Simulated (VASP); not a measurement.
The system is Cr.

```
Cr
1.0
     2.01021   -3.40693    0.00000
     2.01021    3.40693    0.00000
     0.00000    0.00000    4.02577
Cr
4
Direct
  0.15250 0.84750 0.07850
  0.65250 0.34750 0.42150
  0.84750 0.15250 0.92150
  0.34750 0.65250 0.57850
```

The cell was built by a generator and needn't be a form met in nature.

| Quantity | Value |
| --- | --- |
| Program | VASP 6.6.1 |
| Task | relaxation of cell and atoms |
| Functional | r2SCAN |
| Potentials or basis | VASP PAW PBE potentials, release 64 (Cr_pv) |
| Cutoff | 600 eV |
| k mesh | 6 × 6 × 4 |
| Occupations | gaussian, width 0.1 eV |
| Spin | no spin polarisation |

At the start: pressure -5.0 GPa; volume 13.79 Å³/atom.

Problem. Where does the relaxation end?

Solution. Over 29 steps the energy falls by 593.4 meV/atom and the volume is 11.83 Å³/atom (-14.2 %); space group Fmmm (No. 69, to 0.05 Å).

Step by step:
| step | energy change (eV) | largest force (eV/Å) | pressure (GPa) | volume (Å³) |
| --- | --- | --- | --- | --- |
| 1 | 0.0000 | 0.9871 | -5.01 | 55.14 |
| 2 | -0.1802 | 0.7879 | 9.50 | 51.70 |
| 3 | -0.2053 | 0.5062 | 5.21 | 52.53 |
| 4 | -0.3227 | 0.5244 | -1.17 | 54.33 |
| 5 | -0.3293 | 0.5392 | -2.92 | 54.91 |
| 6 | -0.4476 | 0.5935 | -2.51 | 54.11 |
| 7 | -1.0172 | 1.3919 | -0.33 | 51.20 |
| 8 | -1.3007 | 1.4322 | 32.13 | 42.99 |
| 9 | -2.0702 | 1.2610 | 5.50 | 47.18 |
| 10 | -2.0692 | 1.4187 | 10.62 | 45.97 |
| 11 | -2.0856 | 1.4170 | 9.33 | 46.23 |
| 12 | -2.1210 | 1.2330 | 8.08 | 46.28 |
| 13 | -2.1305 | 1.0663 | 7.27 | 46.30 |
| 14 | -2.1705 | 0.9598 | 5.51 | 46.56 |
| 15 | -2.2569 | 0.6575 | 0.64 | 47.33 |
| 16 | -2.2979 | 0.1005 | -7.46 | 48.87 |
| 17 | -2.3028 | 0.2346 | -5.67 | 48.49 |
| 18 | -2.3294 | 0.1552 | -4.15 | 48.14 |
| 19 | -2.3574 | 0.0452 | -0.81 | 47.45 |
| 20 | -2.3590 | 0.1011 | 0.34 | 47.23 |
| 21 | -2.3655 | 0.0719 | 0.46 | 47.21 |
| 22 | -2.3723 | 0.0519 | 0.77 | 47.16 |
| 23 | -2.3723 | 0.0541 | 0.85 | 47.15 |
| 24 | -2.3729 | 0.0458 | -0.11 | 47.33 |
| 25 | -2.3729 | 0.0456 | -0.12 | 47.33 |
| 26 | -2.3729 | 0.0450 | -0.24 | 47.35 |
| 27 | -2.3729 | 0.0459 | -0.16 | 47.34 |
| 28 | -2.3731 | 0.0411 | -0.14 | 47.34 |
| 29 | -2.3736 | 0.0345 | -0.08 | 47.32 |

Final structure:
```
CELL_PARAMETERS angstrom
1.96445 -4.34222 0.00000
1.96445 4.34222 0.00000
0.00000 0.00000 2.77383
ATOMIC_POSITIONS crystal
Cr 0.13090 0.86910 0.00391
Cr 0.63090 0.36910 0.49609
Cr 0.86910 0.13090 0.99609
Cr 0.36910 0.63090 0.50391
```

Caveat: the k mesh is coarse (spacing up to 0.39 Å⁻¹), so the values aren't converged; the PAW data sets were made with another functional, which shifts forces and pressure a little; the run has no spin polarisation.

The r2SCAN cell relaxation behind this (4 atoms in its input) took 72 min on one MPI rank of AMD EPYC 9R45 (Zen 5). Launch command: `mpirun -np 1 vasp_std > vasp.out`. The host was shared with other jobs, which can slow a run.
